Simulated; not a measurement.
All numbers below come from DFT PBE, scalar-relativistic, plane waves, PAW. All cells share a 420 eV cutoff and Γ-centred k meshes spaced at most about 0.3 Å⁻¹ (about 0.25 or finer for metals, 2π included). No spin polarisation.

These are static total energies at zero pressure.

Two forms of Na₂Yb₃P were relaxed alike.

A.

```cif
data_structure
_symmetry_space_group_name_H-M 'P6/mmm'
_symmetry_Int_Tables_number 191
_cell_length_a 5.6782
_cell_length_b 5.6782
_cell_length_c 6.1695
_cell_angle_alpha 90.000
_cell_angle_beta 90.000
_cell_angle_gamma 120.000
_cell_volume 172.27
loop_
_atom_site_label
_atom_site_type_symbol
_atom_site_symmetry_multiplicity
_atom_site_Wyckoff_symbol
_atom_site_fract_x
_atom_site_fract_y
_atom_site_fract_z
_atom_site_occupancy
Na1 Na 2 d 0.33333 0.66667 0.50000 1
Yb1 Yb 2 c 0.33333 0.66667 0.00000 1
Yb2 Yb 1 b 0.00000 0.00000 0.50000 1
P1 P 1 a 0.00000 0.00000 0.00000 1
```

B.

```cif
data_structure
_symmetry_space_group_name_H-M 'P4mm'
_symmetry_Int_Tables_number 99
_cell_length_a 4.5249
_cell_length_b 4.5249
_cell_length_c 11.5518
_cell_angle_alpha 90.000
_cell_angle_beta 90.000
_cell_angle_gamma 90.000
_cell_volume 236.52
loop_
_atom_site_label
_atom_site_type_symbol
_atom_site_symmetry_multiplicity
_atom_site_Wyckoff_symbol
_atom_site_fract_x
_atom_site_fract_y
_atom_site_fract_z
_atom_site_occupancy
Na1 Na 1 b 0.50000 0.50000 0.61808 1
Na2 Na 1 a 0.00000 0.00000 0.85297 1
Yb1 Yb 2 c 0.50000 0.00000 0.12850 1
Yb2 Yb 1 a 0.00000 0.00000 0.39257 1
P1 P 1 a 0.00000 0.00000 0.61814 1
```

Task: Which is lower in energy, and by how much?

Result: A is lower, by 165 meV/atom. A has space group P6/mmm (No. 191), 28.7 Å³/atom and no gap on its mesh; B has space group P4mm (No. 99), 39.4 Å³/atom and no gap. Counting Na or Yb atoms around P (for each partner element, those within 1.25 times its shortest distance or 1.15 times the sum of covalent radii, where it is the nearest in units of that sum or under 1.3; a plus sign parts groups by distance over the sum of covalent radii), A has P 8 and B has P 2+4. The denser one is the lower, and pressure would at first widen the difference. Even the lower one lies +0.07 eV/atom against the reference forms of the elements (uncorrected), so neither is stable at this level. In A, Na is surrounded by 2 Yb at 3.08 Å, 3 Yb at 3.28 Å and 3 Na at 3.28 Å; Yb on a site of symmetry -6m2 has 2 Na at 3.08 Å, 3 P at 3.28 Å and 3 Yb at 3.28 Å; around P lie 2 Yb at 3.08 Å and 6 Yb at 3.28 Å; 1 more site not described. In B, Na on its first site is surrounded by 4 P at 3.20 Å; Yb on a site of symmetry 2mm has 4 Yb at 3.20 Å and 2 Yb at 3.80 Å; P has 1 Yb at 2.61 Å, 1 Na at 2.71 Å and 4 Na at 3.20 Å; 2 more sites not described. Both come from invented guesses. The lowest form computed isn't among them: it has space group P4/mmm (No. 123), 31.3 Å³/atom and lies 0.35 eV/atom below the best shown.

The 4f shell of Yb is treated without a Hubbard U. Cells relaxed within their symmetry can be saddle points. Some structure types and database cells were kept out of the candidates from the start, so a known form may be missing.
